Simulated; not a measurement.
Method: DFT PBE, scalar-relativistic, plane waves, PAW. All cells share a 420 eV cutoff and Γ-centred k meshes spaced at most about 0.3 Å⁻¹ (about 0.25 or finer for metals, 2π included). No spin polarisation.

Temperature and zero-point effects are left out.

Two relaxed structures of Al2OsN3:

A.

```xyz
6
Lattice="5.1487 0.0000 0.0000 -2.5744 4.4589 0.0000 0.0000 0.0000 2.6438" Properties=species:S:1:pos:R:3 pbc="T T T"
Al    2.5744    1.4863    0.0000
Al    0.0000    2.9726    0.0000
Os    0.0000    0.0000    0.0000
N    -1.2872    2.2295    1.3219
N     2.5744    0.0000    1.3219
N     1.2872    2.2295    1.3219
```

B.

```xyz
6
Lattice="2.7829 1.6067 2.5241 -2.7829 1.6067 2.5241 0.0000 -3.2134 2.5241" Properties=species:S:1:pos:R:3 pbc="T T T"
Al    0.0000    0.0000    6.2685
Al    0.0000    0.0000    1.3037
Os    0.0000    0.0000    3.7861
N     1.3915   -0.8034    2.5241
N     0.0000    1.6067    2.5241
N    -1.3915   -0.8034    2.5241
```

**Question.** Which form is favoured at zero pressure, and by what margin per atom?

**Answer.** B is lower, by 0.33 eV/atom. A has space group P6/mmm (No. 191), 10.1 Å³/atom and no gap on its mesh; B has space group R-3m (No. 166), 11.3 Å³/atom and no gap. Counting N atoms around Al and Os (those within 1.25 times the shortest such distance or 1.15 times the sum of covalent radii, 1.27 where that leaves under three; the shortest distance is added where it exceeds 1.18 times the sum of covalent radii), A has Al 6, Os 12 from 2.9 Å and B has Al 3, Os 6. The lower one is the more open, so pressure narrows the difference. Even the lower one lies +0.33 eV/atom against the reference forms of the elements (uncorrected), so neither is stable at this level. In A, Al is surrounded by 6 N at 1.99 Å, 2 Al at 2.64 Å, 3 Al at 2.97 Å and 3 Os at 2.97 Å; Os is surrounded by 2 Os at 2.64 Å, 12 N at 2.89 Å and 6 Al at 2.97 Å; N has 4 Al at 1.99 Å, 6 N at 2.57–2.64 Å and 4 Os at 2.89 Å. In B, Al has 3 N at 2.02 Å and 1 Os at 2.48 Å; Os has 6 N at 2.04 Å and 2 Al at 2.48 Å; around N lie 2 Al at 2.02 Å and 2 Os at 2.04 Å. Both come from invented guesses.

These runs have no spin–orbit coupling, which can matter for Os. Cells relaxed within their symmetry can be saddle points.
